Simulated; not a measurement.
The cell is a computed one, relaxed with DFT PBE, scalar-relativistic, plane waves, PAW, from a structure search; it needn't be the ground state.

Space group Fm-3m (No. 225). a = 5.569 Å, b = 5.569 Å, c = 5.569 Å, α = 90.00°, β = 90.00°, γ = 90.00°
```json
{"atom": "La", "site": "4a", "symmetry": "m-3m", "x": "0.0000", "y": "0.0000", "z": "0.0000"}
{"atom": "H", "site": "8c", "symmetry": "-43m", "x": "0.2500", "y": "0.7500", "z": "0.7500"}
{"atom": "H", "site": "4b", "symmetry": "m-3m", "x": "0.5000", "y": "0.0000", "z": "0.0000"}
```

Kinematic powder pattern with Cu Kα radiation (1.5418 Å), neutral-atom form factors and the Lorentz–polarisation factor, no thermal motion; peaks from 8° to 90° over 1 % of the strongest.

Question: List the peaks.

Answer: The strongest line lies at 27.74°.

```csv
2θ (°),d (Å),I (%)
27.74,3.216,100
32.14,2.785,51
46.10,1.969,40
54.66,1.679,46
57.31,1.608,13
67.24,1.392,6.3
74.22,1.278,18
76.49,1.245,17
85.39,1.137,13
```

Time and hardware: one of the runs behind this, the PBE cell relaxation (4 atoms in its input), took 2.5 s (wall time) on one thread of Intel Xeon 6975P-C (Granite Rapids), with a peak memory of 0.4 GiB. The host was shared, so the time is rough. The program was a development build.
